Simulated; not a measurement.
An input:

```yaml
crystal:
  lattice:
    - [2.5892765144, 0.0, 0.0]
    - [0.0, 2.5892765144, 0.0]
    - [0.0, 0.0, 2.5892765144]
  atoms:
    - { symbol: Zn, position: [0.0, 0.0, 0.0] }
hamiltonian:
  xc: revpbe
  pseudopotentials:
    kind: paw
    paw:
      Zn: "pseudopotentials/Zn.paw"
basis:
  ecutwfc: 420
  fft_grid_basis: typed
kpoints:
  mp_grid: { grid: [13, 13, 13], shift: [0, 0, 0] }
magnetization:
  spin_polarized: false
scf:
  occupations: { method: fermi_dirac, width: 0.1 }
  lower_state_search: "off"
output:
  stress: true
  write_density: true
  write_potential: true
  elf: true
  volumetric_format: npy
```

Output

```
Engine: dft, x86_64-unknown-linux-gnu
Pseudopotentials: kind: paw
Pseudopotential: Zn, paw, valence charge 12, recommended cutoff 420 eV (normal) 
Functional definition: revPBE
  parameter kappa = 1.245
  parameter beta = 0.06672455060314922
  exchange = pbe_x(kappa = kappa, mu = beta*pi^2/3)
  correlation = pbe_c(beta = beta)
Crystal: 1 atoms, lattice volume = 17.359 Å³
Basis set: ecut = 420 eV, 341 PW (Γ)
Bands: 10, of which v1, the nominal top of the filled ones, is band 6 counted from 1 (5 counted from 0)
Symmetry: 48 space group operations
Space group: Pm-3m (ITA 221), of the structure as read, at distance tolerance 2.6e-5 Å
k-points: 84 of 2197
Non-local potential: Zn, projectors of the file, l = 0: 2, l = 1: 2, l = 2: 3, l = 3: 1
PAW form: soft (Blöchl's): semilocal exchange-correlation on the pseudo side does not see the compensation charge
PAW frozen core: Zn, regenerated for the run's functional, and the local potential with it (the file was generated under x = pbe(κ = 0.804, μ = 0.2195149727645171), c = pbe(β = 0.06672455060314922))
PAW one-centre angular grid: Zn, 590 points (default); XC on 64 Gauss nodes
Initial density: superposition of atomic densities (neutral atoms: chi_scale 0, normalization atom), corrected by the library's trained network
Initial wavefunctions: pseudopotential atomic-orbital guess
Functional: x = revpbe(κ = 1.245, μ = 0.2195149727645171), c = pbe(β = 0.06672455060314922)
SCF iter   1: F=—  HF=-3322.663686 eV  |F-HF|=—  |Δ(HF+E_count)|=         —  Δρ=7.19e-3  dr2=4.91e-3  ethr=1.77e-3  ⟨swp⟩=5.1  Hψ=5406  notcnv=0
SCF iter   2: F=—  HF=-3322.662713 eV  |F-HF|=—  |Δ(HF+E_count)|=   9.73e-4  Δρ=2.02e-3  dr2=2.69e-4  ethr=4.09e-5  ⟨swp⟩=2.0  Hψ=2141  notcnv=0
SCF iter   3: F=—  HF=-3322.662207 eV  |F-HF|=—  |Δ(HF+E_count)|=   5.07e-4  Δρ=3.21e-4  dr2=5.05e-6  ethr=2.24e-6  ⟨swp⟩=2.0  Hψ=1340  notcnv=0
SCF iter   4: F=—  HF=-3322.662198 eV  |F-HF|=—  |Δ(HF+E_count)|=   8.39e-6  Δρ=1.45e-4  dr2=1.52e-6  ethr=4.21e-8  ⟨swp⟩=2.2  Hψ=1395  notcnv=0
SCF iter   5: F=—  HF=-3322.662202 eV  |F-HF|=—  |Δ(HF+E_count)|=   3.38e-6  Δρ=1.33e-4  dr2=1.71e-6  ethr=1.27e-8  ⟨swp⟩=2.0  Hψ=1343  notcnv=0
SCF iter   6: F=—  HF=-3322.662201 eV  |F-HF|=—  |Δ(HF+E_count)|=   3.44e-7  Δρ=6.52e-5  dr2=4.16e-7  ethr=1.27e-8  ⟨swp⟩=2.0  Hψ=1235  notcnv=0
SCF iter   7: F=-3322.662201 eV  HF=-3322.662201 eV  |F-HF|=1.17e-8  |Δ(HF+E_count)|=   1.24e-7  Δρ=1.08e-5  dr2=1.15e-8  ethr=8.33e-10  ⟨swp⟩=5.6  Hψ=4743  notcnv=0
SCF 1 converged in 7 iterations: F = -3322.662201 eV  dr2 = 1.15e-8
SCF converged after 7 iterations
Free energy (F): -3322.662201 eV
Harris-Foulkes:  -3322.662201 eV  (|F-HF|=1.17e-8)
Internal energy: -3322.652112 eV  (E = F + TS)
E sigma→0 (E₀):  -3322.657157 eV
Entropy (-TS):   -0.010089 eV (-10.089 meV/atom)
Fermi energy:    9.160658 eV
--- Per-component energies (eV) ---
  E_band       = 29.300348
  E_kinetic    = 130.550950
  E_local      = -1654.035119  (includes V_loc(G=0)·N_el)
  E_nonlocal   = 610.174943
  E_hartree    = 692.434774
  E_xc         = -137.685836
  E_vxc        = -51.795160  (∫ρ·V_xc dr)
  E_paw        = -1827.949801  (= ΣΔE_a)
  E_vpaw       = -390.470157  (= ΣTr[D̂ρ^β])
  E_aug_tail   = -0.000351  (compensation charges beyond the density's cutoff)
  E_ewald      = -1136.084766
  E_core_change = -0.056904  (= ΣΔE_core)
  E_smearing   = -0.010089  (= −TS)
  E_closure    = -0.000000  (closes the sum)
  Σ components = -3322.662201   (vs F -3322.662201, Δ=0.00e0)
--- Stress (GPa, compression-positive) ---
        4.390359       0.000000       0.000000
        0.000000       4.390359       0.000000
        0.000000       0.000000       4.390359
  P = ⅓ Tr σ = 4.3904 GPa (43.904 kbar)
--- Band table (eV; the first three rows and the last of 84) ---
  k-point 0: bands = ["-0.1576", "1.1022", "1.1022", "2.3517", "2.3517", "2.3517", "21.6741", "21.6741", "21.6741", "24.5035"]
  k-point 1: bands = ["-0.0230", "1.1099", "1.1414", "2.3300", "2.3300", "2.3535", "19.7183", "21.8328", "21.8328", "24.5977"]
  k-point 2: bands = ["0.3540", "1.1314", "1.2794", "2.2704", "2.2704", "2.3585", "16.8864", "22.3014", "22.3014", "24.8850"]
  k-point 83: bands = ["1.3871", "1.3991", "1.3991", "2.6346", "2.6346", "13.8944", "14.7737", "14.7737", "18.9280", "19.9638"]
```

Time and hardware: the revPBE equation of state behind this needed 1 s (wall time) on 2 threads of Intel Xeon Platinum 8259CL (Skylake/Cascade Lake). The host was shared with other jobs. The program was a development build.
